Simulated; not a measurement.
Free-standing sheet of LuP, relaxed with PBE+D3(BJ):

```
CELL_PARAMETERS angstrom
3.73872 0.00000 0.00000
0.00000 3.73872 0.00000
0.00000 0.00000 28.00000
ATOMIC_POSITIONS crystal
Lu 0.00000 0.00000 0.50000
P 0.50000 0.50000 0.50000
```

All runs: unnamed code, plane waves and PAW. First level: PBE+D3(BJ), scalar-relativistic. Plane waves to 420 eV, a k mesh through Γ of 12×12×1 on the computed 2-atom cell and Gaussian smearing (0.10 eV); no spin polarisation. The sheet is isolated along c (Coulomb cut-off).

For this level, the band gap on the sampled k points is none (metal or semimetal) and the work function is 3.19 eV.

(1) What does PBE+D3(BJ) with spin-orbit coupling give at the same atoms (12×12×1 mesh, 420 eV)?

The sheet is a generated trial structure of the square type, which may not exist. Gaps are read on the k points sampled, so a band crossing between them can be missed.

## Answers

(1) Band gap on the sampled k points 0.24 eV; least direct gap 0.25 eV (nearly direct); ionisation potential from the Kohn-Sham band edge 3.31 eV; electron affinity from the Kohn-Sham band edge 3.07 eV.

Spin-orbit coupling opens a gap where bands touched or crossed without it.

Wall-clock times with 2 atoms in the input: PBE+D3(BJ) single point, 48 s; PBE+D3(BJ) single point with spin-orbit coupling, 2.5 min. They ran on 2 threads of Arm Neoverse V1. The times give a sense of scale, and aren't a controlled comparison. The hosts were shared with other jobs. The program was a development build.
